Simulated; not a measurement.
The calculation used DFT PBE, scalar-relativistic, plane waves, PAW. All cells share a 420 eV cutoff and Γ-centred k meshes spaced at most about 0.3 Å⁻¹ (about 0.25 or finer for metals, 2π included). No spin polarisation.

Each guess is relaxed in cell and atoms at zero pressure, on a coarse mesh first where it starts far from rest and then on a converged one. The steps can't lower the symmetry of the start, but it can rise. Energies are static (0 K, no zero-point motion).

Two unrelaxed guesses for HfTi₄Si:

A.

```xyz
6
Lattice="4.5664 0.0000 0.0000 0.0000 4.5664 0.0000 0.0000 0.0000 4.6718" Properties=species:S:1:pos:R:3 pbc="T T T"
Hf    0.0000    0.0000    2.3359
Ti    0.9467    2.2832    2.3359
Ti    3.6197    2.2832    2.3359
Ti    2.2832    0.9467    2.3359
Ti    2.2832    3.6197    2.3359
Si    2.2832    2.2832    0.0000
```

B.

```xyz
6
Lattice="0.0000 3.4681 3.4681 3.4681 0.0000 3.4681 3.4681 3.4681 0.0000" Properties=species:S:1:pos:R:3 pbc="T T T"
Hf    0.0000    0.0000    0.0000
Ti    2.6063    4.3300    4.3300
Ti    2.6063    2.6063    2.6063
Ti    4.3300    2.6063    4.3300
Ti    4.3300    4.3300    2.6063
Si    5.2022    5.2022    5.2022
```

Problem. Where do they end, and which end is lower?

Solution. B ends lower, by 0.32 eV/atom. A: P4/mmm at 16.2 Å³/atom → P4/mmm at 19.4 Å³/atom; B: F-43m at 13.9 Å³/atom → F-43m at 17.6 Å³/atom. Counting Hf or Ti atoms around Si (for each partner element, those within 1.25 times its shortest distance or 1.15 times the sum of covalent radii, where it is the nearest in units of that sum or under 1.3), the end of A has Si 8 and the end of B has Si 16. End of A. Conventional cell: a = 6.314 Å, c = 2.920 Å. Around Hf lie 2 Hf at 2.92 Å and 8 Ti at 3.35 Å; Ti is surrounded by 1 Ti at 2.23 Å, 2 Si at 2.51 Å, 4 Ti at 2.89–2.92 Å and 2 Hf at 3.35 Å; around Si lie 8 Ti at 2.51 Å and 2 Si at 2.92 Å. End of B. Conventional cell: a = 7.501 Å. Around Hf lie 12 Ti at 3.10 Å and 4 Si at 3.25 Å; Ti has 6 Ti at 2.59–2.71 Å, 3 Hf at 3.10 Å and 3 Si at 3.12 Å; around Si lie 12 Ti at 3.12 Å and 4 Hf at 3.25 Å.

Ends held by symmetry can be saddle points. Neither end is the lowest form computed: that has space group P6/mmm (No. 191) and lies 0.34 eV/atom below the better end. Even the lowest of the cells shown lies +0.17 eV/atom against the elements. These runs have no spin–orbit coupling, which can matter for Hf. Some candidate types were left out of the draw beforehand, so a known form may be missing.
